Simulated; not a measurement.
# PbSe: the cell at several levels of theory

How does the equilibrium cell of rocksalt PbSe depend on the functional? It is relaxed with PBE, r2SCAN, PBEsol, LDA and HSE06.

The runs shown are made with an electronic-structure code. PAW datasets, plane waves, zero pressure. No spin polarisation and no zero-point or thermal motion.

## 1. The cell

This is the cell as the run starts from it, not yet at rest; its lengths are not the crystal's.

It is cubic, Fm-3m (No. 225); a = 5.650 Å in the conventional setting, 22.55 Å³ an atom. Pb has 6 Se at 2.83 Å; Se has 6 Pb at 2.83 Å.

Coordinates:

Space group Fm-3m (No. 225). a = 5.650 Å, b = 5.650 Å, c = 5.650 Å, α = 90.00°, β = 90.00°, γ = 90.00°
```csv
atom,site,symmetry,x,y,z
Pb,4a,m-3m,0.0000,0.0000,0.0000
Se,4b,m-3m,0.5000,0.0000,0.0000
```

## 2. Relaxing with PBE

input.yaml reads:

```yaml
crystal:
  lattice:
    - [0.0, 2.825014, 2.825014]
    - [2.825014, 0.0, 2.825014]
    - [2.825014, 2.825014, 0.0]
  atoms:
    - { symbol: Pb, position: [0.0, 0.0, 0.0] }
    - { symbol: Se, position: [0.5, 0.5, 0.5] }
kpoints:
  mp_grid: { grid: [8, 8, 8] }
hamiltonian:
  xc: pbe
scf:
  occupations: { method: fermi_dirac, width: 0.02 }
relax:
  f_tol: 0.005
  cell: {}
output:
  write_density: true
  write_potential: true
  elf: true
  volumetric_format: npy
```

Started as:

```sh
$ dft run input.yaml --threads 4 --pin off --max-ram 7372MiB --backend cpu --events-out ev --progress --plain --runs-dir out
```

Further steps of the session: r2SCAN: cell and atoms; Relaxing with PBEsol; Relaxing with LDA; Relaxing with HSE06.

**Question.** What will these runs give? Wanted: for each run, a; volume; space group; SCF geometries.

The runs gave:

| level | a (Å) | volume (Å³/atom) | space group | SCF geometries |
| --- | --- | --- | --- | --- |
| PBE | 6.217 | 30.042 | Fm-3m | 8 |
| r2SCAN | 6.177 | 29.466 | Fm-3m | 4 |
| PBEsol | 6.101 | 28.381 | Fm-3m | 5 |
| LDA | 6.037 | 27.498 | Fm-3m | 5 |
| HSE06 | 6.173 | 29.400 | Fm-3m | 4 |

**Reading.** The first relaxation changed the volume by +33.2 % from the start. The volume runs from LDA (least) to PBE (most), a spread of 9.3 %, or 3.0 % in length if all axes shared it alike. A measured a is 6.1243 Å (300 K; a printed reference work, data compilation); the misses are PBE +1.5 %, r2SCAN +0.9 %, PBEsol -0.4 %, LDA -1.4 %, HSE06 +0.8 %. The calculation is for a static lattice, without the thermal expansion and zero-point motion that a measured cell holds. The meshes differ: PBE 8×8×8, r2SCAN 6×6×6, PBEsol 6×6×6, LDA 6×6×6, HSE06 4×4×4.

**Sources of the measured values.**

A printed reference work, data compilation reports, for a bulk crystal of PbSe at 300 K: lattice constant a 6.1243 Å.

Wall times with 2 atoms in the input: LDA relaxation, 1.7 s; PBEsol relaxation, 2.1 s; r2SCAN relaxation, 4.2 s; PBE relaxation, 4.5 s; HSE06 relaxation, 21 s. They ran on 4 threads of Arm Neoverse V1. Each time covers all that its run computed. The hosts were shared with other jobs. The program was a development build.
